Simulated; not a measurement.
# Two states of FeO

```
CELL_PARAMETERS angstrom
4.31101 2.15551 2.15551
2.15551 4.31101 2.15551
2.15551 2.15551 4.31101
ATOMIC_POSITIONS crystal
Fe 0.00000 0.00000 0.00000
Fe 0.50000 0.50000 0.50000
O 0.25000 0.25000 0.25000
O 0.75000 0.75000 0.75000
```

Single point with PBE, with U_eff = 3.52 eV on Fe d (all-electron-ortho-atomic projectors). Cutoff 420 eV, PAW datasets, 7×7×7 Γ-centred k mesh, fermi-dirac filling (width 0.1 eV).

State A: Fe1 up, Fe2 up (collinear spin). State B: Fe1 up, Fe2 down (collinear spin).

Compare the two self-consistent states.

State B is lower by 28.4 meV an atom at zero smearing.

| state | free energy (meV/atom) | largest moment in a small sphere (μB) | net moment (μB/cell) | gap on mesh (eV) | pressure (GPa) | largest force (eV/Å) |
| --- | --- | --- | --- | --- | --- | --- |
| A | 28.4 | 3.47 | 8.00 | 0.88 | 11.3 | 0.34 |
| B | 0.0 | 3.40 | 0.00 | 1.63 | 9.7 | 0.30 |

Origin: a known structure type with other elements, at an estimated volume, so it need not be a known compound. Caveats: gaps of Fe, Co and Ni magnets come out low on these datasets; the state breaks the symmetry of the cell; an odd or shifted mesh can miss the band edges, so this level's true gap may be smaller; atoms or cell far from equilibrium.

Of two timed runs behind this (inputs of 4 atoms), the shorter took 47 s of wall time and the longer 53 s, on one thread (processor not recorded). The program was a development build.
